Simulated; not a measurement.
SrHfN₂ as one 4-atom ordering (R-3m) on the rocksalt lattice, relaxed with r2SCAN. Space group R-3m (No. 166), trigonal; a = 3.341 Å, c = 17.711 Å in the conventional setting, 14.27 Å³ an atom. Around Sr lie 6 N at 2.63 Å; around Hf lie 6 N at 2.26 Å; around N lie 3 Hf at 2.26 Å and 3 Sr at 2.63 Å.

The axes x, y and z are those of this cell:
```xyz
4
Lattice="1.6706 0.9645 5.9038 -1.6706 0.9645 5.9038 0.0000 -1.9290 5.9038" Properties=species:S:1:pos:R:3 pbc="T T T"
Sr    1.6706    0.9645    5.9038
Hf    0.0000    0.0000    8.8556
N     0.0000    0.0000    4.1232
N     0.0000    0.0000   13.5880
```

Unstrained: With r2SCAN the valence top lies at Γ and the conduction bottom at F, 0.632 eV higher; the smallest vertical gap, at F, is 1.232 eV. HSE06 gives an indirect gap of 1.187 eV, from Γ to F; the least direct gap is 1.850 eV at F. Meshes: r2SCAN 8×8×8, HSE06 6×6×6. Strains are changes of length per length. After each strain the atoms were relaxed again with r2SCAN within the symmetry that the strain leaves, so tilts or polar shifts that break it weren't tested; points keep the names that they have in the unstrained zone. No spin polarisation and no zero-point or thermal motion; the cell was built from a prototype and may be hypothetical.

Task: For epitaxial +0.5 % in the xy plane, how far does the free direction move, and what happens to the gap?

Result: The normal strain at zero normal stress is -0.20 %, 0.40 of the in-plane strain with the sign turned. r2SCAN: the gap goes from 0.632 to 0.665 eV (+0.033 eV); with r2SCAN the top three valence levels at Γ, grouped 2+1 from the top over 198 meV, become 2+1 over 169 meV. HSE06: the gap goes from 1.187 to 1.220 eV (+0.033 eV).

Task: Apply isotropic -2.5 % on every length. How far does the gap move, against the unstrained cell?

Result: r2SCAN: the gap goes from 0.632 to 0.487 eV (-0.145 eV); with r2SCAN the top three valence levels at Γ, grouped 2+1 from the top over 198 meV, become 2+1 over 165 meV. HSE06: the gap goes from 1.187 to 1.041 eV (-0.146 eV). The r2SCAN energy rises by 45.6 meV an atom.

Task: Estimate what epitaxial -1.0 % in the xy plane, free normal strain +0.40 % does to the gap.

Result: r2SCAN: the gap goes from 0.632 to 0.561 eV (-0.071 eV); with r2SCAN the top three valence levels at Γ, grouped 2+1 from the top over 198 meV, become 2+1 over 256 meV. HSE06: the gap goes from 1.187 to 1.116 eV (-0.071 eV). The r2SCAN energy rises by 3.6 meV an atom.

Task: Estimate what uniaxial +4.0 % along z, other directions held does to the gap.

Result: r2SCAN: the gap goes from 0.632 to 0.555 eV (-0.077 eV); with r2SCAN the top three valence levels at Γ, grouped 2+1 from the top over 198 meV, become 2+1 over 399 meV. HSE06: the gap goes from 1.187 to 1.109 eV (-0.078 eV). The r2SCAN energy rises by 25.2 meV an atom.

Spin-orbit coupling is left out, which matters wherever the heavy atoms make up the band edges.

The splittings at Γ are without spin-orbit coupling, which regroups them where it is of like size or larger.

Wall times with 4 atoms in the input: r2SCAN single point (5 runs), 8.9 to 10 s each; HSE06 single point (5 runs), 4.1 to 4.5 min each. They ran on 4 threads of Intel Xeon at 2.5 GHz (Skylake/Cascade Lake). Launch command: `dft run input.yaml --threads 4 --pin off --max-ram 4608MiB --backend cpu --events-out ev --progress --plain --runs-dir out`. This isn't a like-for-like benchmark. The hosts were shared, so the times are rough. The program was a development build.
